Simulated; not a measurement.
Theory: DFT PBE, scalar-relativistic, plane waves, PAW. All cells share a 420 eV cutoff and Γ-centred k meshes spaced at most about 0.3 Å⁻¹ (2π included). No spin polarisation.

These are static total energies at zero pressure.

Compare these two cells of Sn2H3Br, each relaxed at this level.

1.

Space group Pm (No. 6). a = 5.809 Å, b = 4.806 Å, c = 6.130 Å, α = 90.00°, β = 90.55°, γ = 90.00°
```tsv
atom	site	symmetry	x	y	z
Sn	1a	m	0.0335	0.0000	0.9449
Sn	1b	m	0.2837	0.5000	0.0096
H	1a	m	0.8171	0.0000	0.1363
H	1a	m	0.9095	0.0000	0.6882
H	1b	m	0.5588	0.5000	0.9036
Br	1b	m	0.3864	0.5000	0.4184
```

2.

Space group P-3m1 (No. 164). a = 5.262 Å, b = 5.262 Å, c = 5.400 Å, α = 90.00°, β = 90.00°, γ = 120.00°
```tsv
atom	site	symmetry	x	y	z
Sn	2d	3m.	0.6667	0.3333	0.7689
H	3e	.2/m.	0.5000	0.0000	0.0000
Br	1b	-3m.	0.0000	0.0000	0.5000
```

Task: Which is lower in energy, and by how much?

Result: Cell 2 is lower, by 14 meV/atom. Cell 1 has space group Pm (No. 6), 28.5 Å³/atom and a gap of 1.48 eV on its mesh; cell 2 has space group P-3m1 (No. 164), 21.6 Å³/atom and a gap of 0.84 eV. Counting Br or H atoms around Sn (for each partner element, those within 1.25 times its shortest distance or 1.15 times the sum of covalent radii, where it is the nearest in units of that sum or under 1.3), cell 1 has Sn 2 and cell 2 has Sn 3. In cell 1, around Sn on its first site lie 2 H at 1.72–1.73 Å; H on its first site has 1 Sn at 1.73 Å; Br has 1 Sn at 2.57 Å; 3 more sites not described. In cell 2, Sn has 3 H at 1.97 Å and 3 Br at 3.37 Å; H has 2 Sn at 1.97 Å, 4 H at 2.63 Å and 4 Br at 3.77 Å; Br is surrounded by 6 Sn at 3.37 Å and 12 H at 3.77 Å. Both come from invented guesses. The lowest form computed isn't among them: it has space group P3m1 (No. 156), 31.5 Å³/atom and lies 91 meV/atom below the best shown.

No dispersion correction is applied, so the spacing and binding between layers, chains or molecules are poorly described (Pm, P-3m1), and this can change margins and order among such cells. Kohn–Sham gaps at this level usually fall short of measured ones. With hydrogen, zero-point motion can shift such differences by 10 meV/atom or more. Cells relaxed within their symmetry can be saddle points. Some structure types and database cells were kept out of the candidates from the start, so a known form may be missing.
